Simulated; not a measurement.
input.yaml

```yaml
crystal:
  lattice:
    - [-1.4991761207, 1.4991761207, 1.4991761207]
    - [1.4991761207, -1.4991761207, 1.4991761207]
    - [1.4991761207, 1.4991761207, -1.4991761207]
  atoms:
    - { symbol: V, position: [0.0, 0.0, 0.0] }
hamiltonian:
  xc: pbe
  pseudopotentials:
    kind: paw
    paw:
      V: "pseudopotentials/V.paw"
basis:
  ecutwfc: 420
  fft_grid_basis: typed
kpoints:
  mp_grid: { grid: [24, 24, 24], shift: [0, 0, 0] }
magnetization:
  spin_polarized: false
scf:
  occupations: { method: fermi_dirac, width: 0.1 }
output:
  stress: true
```

and its output:

```
Engine: dft, x86_64-unknown-linux-gnu
Pseudopotentials: kind: paw
Pseudopotential: V, paw, valence charge 13, recommended cutoff 420 eV (normal) 
Functional definition: PBE
  parameter kappa = 0.804
  parameter beta = 0.06672455060314922
  exchange = pbe_x(kappa = kappa, mu = beta*pi^2/3)
  correlation = pbe_c(beta = beta)
Crystal: 1 atoms, lattice volume = 13.478 Å³
Basis set: ecut = 420 eV, 249 PW (Γ)
Bands: 11, of which v1, the nominal top of the filled ones, is band 7 counted from 1 (6 counted from 0)
Symmetry: 48 space group operations
Space group: Im-3m (ITA 229), of the structure as read, at distance tolerance 2.4e-5 Å
k-points: 413 of 13824
Non-local potential: V, projectors of the file, l = 0: 3, l = 1: 2, l = 2: 3, l = 3: 1
PAW form: soft (Blöchl's): semilocal exchange-correlation on the pseudo side does not see the compensation charge
PAW one-centre angular grid: V, 590 points (default); XC on 64 Gauss nodes
Initial density: superposition of atomic densities (neutral atoms: chi_scale 0, normalization atom), corrected by the library's trained network
Initial wavefunctions: pseudopotential atomic-orbital guess
Functional: x = pbe(κ = 0.804, μ = 0.2195149727645171), c = pbe(β = 0.06672455060314922)
SCF iter   1: F=—  HF=-2912.439942 eV  |F-HF|=—  |Δ(HF+E_count)|=         —  Δρ=4.47e-3  dr2=7.47e-4  ethr=1.77e-3  ⟨swp⟩=4.0  Hψ=22893  notcnv=0
SCF iter   2: F=—  HF=-2912.439925 eV  |F-HF|=—  |Δ(HF+E_count)|=   1.71e-5  Δρ=2.25e-3  dr2=1.86e-4  ethr=5.74e-6  ⟨swp⟩=1.0  Hψ=7847  notcnv=0
SCF iter   3: F=—  HF=-2912.440011 eV  |F-HF|=—  |Δ(HF+E_count)|=   8.61e-5  Δρ=1.05e-3  dr2=1.18e-4  ethr=1.43e-6  ⟨swp⟩=2.5  Hψ=6644  notcnv=0
SCF iter   4: F=—  HF=-2912.439974 eV  |F-HF|=—  |Δ(HF+E_count)|=   3.72e-5  Δρ=2.89e-5  dr2=4.51e-8  ethr=9.11e-7  ⟨swp⟩=2.9  Hψ=7224  notcnv=0
SCF iter   5: F=—  HF=-2912.439974 eV  |F-HF|=—  |Δ(HF+E_count)|=   3.42e-7  Δρ=1.80e-5  dr2=3.06e-8  ethr=3.47e-10  ⟨swp⟩=2.0  Hψ=7341  notcnv=0
SCF iter   6: F=-2912.439974 eV  HF=-2912.439974 eV  |F-HF|=3.46e-11  |Δ(HF+E_count)|=   7.71e-9  Δρ=1.39e-6  dr2=9.24e-11  ethr=2.36e-10  ⟨swp⟩=1.9  Hψ=13740  notcnv=0
SCF 1 converged in 6 iterations: F = -2912.439974 eV  dr2 = 9.24e-11
SCF converged after 6 iterations
Free energy (F): -2912.439974 eV
Harris-Foulkes:  -2912.439974 eV  (|F-HF|=3.46e-11)
Internal energy: -2912.383243 eV  (E = F + TS)
E sigma→0 (E₀):  -2912.411608 eV
Entropy (-TS):   -0.056731 eV (-56.731 meV/atom)
Fermi energy:    16.541250 eV
--- Per-component energies (eV) ---
  E_band       = -144.470928
  E_kinetic    = 336.461972
  E_local      = -894.212901  (includes V_loc(G=0)·N_el)
  E_nonlocal   = -45.588529
  E_hartree    = 411.043701
  E_xc         = -130.519786
  E_vxc        = -165.473357  (∫ρ·V_xc dr)
  E_paw        = -1112.720044  (= ΣΔE_a)
  E_vpaw       = -197.745498  (= ΣTr[D̂ρ^β])
  E_aug_tail   = 0.000255  (compensation charges beyond the density's cutoff)
  E_ewald      = -1476.847910
  E_smearing   = -0.056731  (= −TS)
  E_closure    = 0.000000  (closes the sum)
  Σ components = -2912.439974   (vs F -2912.439974, Δ=0.00e0)
--- Stress (GPa, compression-positive) ---
        0.037695       0.000000      -0.000000
       -0.000000       0.037695       0.000000
       -0.000000       0.000000       0.037695
  P = ⅓ Tr σ = 0.0377 GPa (0.377 kbar)
```

Run time: the PBE equation of state behind this needed 6.4 s (wall time) on one thread (processor not recorded). The program was a development build.
